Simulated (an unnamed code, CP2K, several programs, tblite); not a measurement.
Energy against volume for an ordered 4-atom cell of KYSe2 on the rocksalt lattice (R-3m), at fixed shape and fractional coordinates, computed by several methods (PBE and r2SCAN, where shown, with plane waves in the unnamed code); the cell shown is that of r2SCAN. With free coordinates or axes held, a curve is too stiff, and on another method's shape its minimum isn't the method's own volume. Space group R-3m (No. 166), trigonal; conventional cell a = 4.200 Å, c = 22.831 Å, 29.07 Å³ an atom. Around K lie 6 Se at 3.30 Å; around Y lie 6 Se at 2.89 Å; around Se lie 3 Y at 2.89 Å and 3 K at 3.30 Å. Simulation only: spin-unpolarised, and no claim that this is the phase found in nature. Energies count from each curve's lowest point; fits are third-order Birch-Murnaghan.

```yaml
crystal:
  lattice:
    - [2.10014, 1.21251, 7.61039]
    - [-2.10014, 1.21251, 7.61039]
    - [0.00000, -2.42503, 7.61039]
  atoms:
    - { symbol: K, position: [0.00000, 0.00000, 0.00000] }
    - { symbol: Y, position: [0.50000, 0.50000, 0.50000] }
    - { symbol: Se, position: [0.23543, 0.23543, 0.23543] }
    - { symbol: Se, position: [0.76457, 0.76457, 0.76457] }
```

GFN2-xTB (tblite), on the shape of the cell shown, as a cluster of 108 atoms at the zone centre:
```
V (Å³/atom)  E (meV/atom)
     25.581          0.00
     27.325         35.21
     29.069         77.51
     30.813        123.98
     32.557        173.13
```
The lowest point is an end point, so the minimum isn't bracketed.

PBE/SZV (CP2K), on the shape of the cell shown:
```csv
V (Å³/atom),E (meV/atom)
25.581,92.36
27.325,21.43
29.069,0.00
30.813,14.13
32.557,53.79
```
V₀ = 29.15 Å³ an atom and B₀ = 53 GPa.

**Question.** PBE, on the shape of its own relaxed cell, gives
```tsv
V (Å³/atom)	E (meV/atom)
27.700	17.16
28.584	4.16
29.468	0.00
30.352	3.40
31.236	13.27
```
What equilibrium volume and bulk modulus follow?

**Answer.** V₀ = 29.49 Å³ an atom and B₀ = 45 GPa.

r2SCAN, on the shape of its own relaxed cell:
```
V (Å³/atom)  E (meV/atom)
     27.325         17.90
     28.197          4.20
     29.069          0.00
     29.941          3.92
     30.813         14.79
```
V₀ = 29.06 Å³ an atom and B₀ = 50 GPa.

PBE/DZVP (CP2K), on the shape of the cell shown:
```csv
V (Å³/atom),E (meV/atom)
25.581,93.32
27.325,24.64
29.069,0.00
30.813,7.67
32.557,39.13
```
V₀ = 29.45 Å³ an atom and B₀ = 46 GPa.

Wall time of the runs, where recorded: PBE single point in the unnamed code (5 runs, 4 atoms), 3.1 to 3.7 s each on 2 threads; r2SCAN single point in the unnamed code (5 runs, 4 atoms), 10 to 12 s each on 2 threads. They ran on Arm Neoverse V1. The hosts were shared, and the unnamed code was a development build.
